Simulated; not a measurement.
# Mg2Cd3O5 and its competing phases

Level of theory: DFT PBE, scalar-relativistic, plane waves, PAW. Settings: cutoff 420 eV, Γ-centred meshes spaced at most about 0.3 Å⁻¹, and about 0.25 Å⁻¹ or finer for metals (2π included), Gaussian smearing. No spin polarisation.

The zero of energy is the elements' standard structures at the same level (O₂ as a molecule); no fitted shifts are applied.

These are static total energies at zero pressure.

The competitors are the elements and 14 reference phases of this chemical system (from databases or known types, among them CdO, CdO2, Mg15Cd, Mg2Cd, Mg3Cd, Mg5Cd, Mg7Cd, MgCd), relaxed at the same level; other known phases may be missing.

The candidate was reached from: Mg and Cd ordered on rock salt sites.

```cif
data_structure
_symmetry_space_group_name_H-M 'I4/mmm'
_symmetry_Int_Tables_number 139
_cell_length_a 3.2669
_cell_length_b 3.2669
_cell_length_c 22.9699
_cell_angle_alpha 90.000
_cell_angle_beta 90.000
_cell_angle_gamma 90.000
_cell_volume 245.15
loop_
_atom_site_label
_atom_site_type_symbol
_atom_site_symmetry_multiplicity
_atom_site_Wyckoff_symbol
_atom_site_fract_x
_atom_site_fract_y
_atom_site_fract_z
_atom_site_occupancy
Mg1 Mg 4 e 0.50000 0.50000 0.40233 1
Cd1 Cd 4 e 0.50000 0.50000 0.19877 1
Cd2 Cd 2 b 0.50000 0.50000 0.00000 1
O1 O 4 e 0.50000 0.50000 0.30734 1
O2 O 4 e 0.00000 0.00000 0.40121 1
O3 O 2 a 0.00000 0.00000 0.00000 1
```

Problem. Is it stable, and against what?

Solution. Not stable. Its formation energy is -1.574 eV/atom. The lowest competing mixture at this composition is this:

| phase | space group | source | share of atoms | ΔE_f (eV/atom) |
| --- | --- | --- | --- | --- |
| CdO | Fm-3m (No. 225) | textbook type | 0.6000 | -1.010 |
| MgO | Fm-3m (No. 225) | Materials Project | 0.4000 | -2.685 |

The mixture lies at -1.680 eV/atom, and the candidate lies 106 meV/atom above it (105 meV/atom from unrounded values). The candidate matches no cell in the subsets of the Crystallography Open Database and the Materials Project at hand. It is metastable at best. Whether it is a true minimum wasn't tested by phonons.
